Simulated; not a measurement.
The calculation used DFT PBE, scalar-relativistic, plane waves, PAW. All cells share a 420 eV cutoff and Γ-centred k meshes spaced at most about 0.3 Å⁻¹ (about 0.25 or finer for metals, 2π included). Collinear spin in cells that started with moments and kept them past the coarse steps, no spin elsewhere.

All energies are static (0 K, no zero-point motion). All come from trial cells, and lower structures may exist.

Question: Which of these relaxed structures of MgNi2S3 is the lowest in energy?
A. Space group P6_3/mmc (No. 194), hexagonal, a = 3.549 Å, c = 16.618 Å. Mg is surrounded by 6 S at 2.59 Å and 2 Ni at 2.84 Å; Ni is surrounded by 6 S at 2.41–2.43 Å, 1 Ni at 2.62 Å and 1 Mg at 2.84 Å; around S on a site of symmetry 3m lie 3 Ni at 2.41 Å and 3 Mg at 2.59 Å; S on a site of symmetry -6m2 is surrounded by 6 Ni at 2.43 Å.
B. Space group I4/mmm (No. 139), tetragonal, a = 3.483 Å, c = 14.576 Å. Mg has 6 S at 2.46–2.58 Å; Ni is surrounded by 1 S at 2.26 Å and 5 S at 2.44–2.47 Å; S on a site of symmetry 4mm is surrounded by 1 Ni at 2.26 Å, 4 Ni at 2.47 Å and 1 Mg at 2.58 Å; around S on a site of symmetry 4/mmm lie 2 Ni at 2.44 Å and 4 Mg at 2.46 Å.

Answer: A. It has Mg and Ni ordered on nickel arsenide sites, space group P6_3/mmc (No. 194); the next, B, with Mg and Ni ordered on rock salt sites, space group I4/mmm (No. 139), lies 45 meV/atom higher. Largest moments: A 0.9 μB, B no spin. Counting S atoms around Mg and Ni (those within 1.25 times the shortest such distance or 1.15 times the sum of covalent radii), the lowest and the next both have Mg 6, Ni 6.

No Hubbard U is applied to the 3d shell of Ni. The magnetic state reached may not be the lowest. Trial moments died out on the coarse mesh in I4/mmm; another magnetic start might hold. Cells relaxed within their symmetry can be saddle points. Some structure types and database cells were kept out of the candidates from the start, so a known form may be missing.

Wall time of the runs, where recorded: PBE single point (6 atoms), 46 s; PBE cell relaxation (2 runs, 6 to 12 atoms), 5.7 to 8.8 min each. They ran on one thread of Arm Neoverse V2. Launch command: `dft run input.yaml --threads 1 --pin off --max-ram 2560MiB --backend cpu --events-out ev --progress --plain --runs-dir out`. Each time covers all that its run computed. The hosts were shared, so the times are rough. The program was a development build.
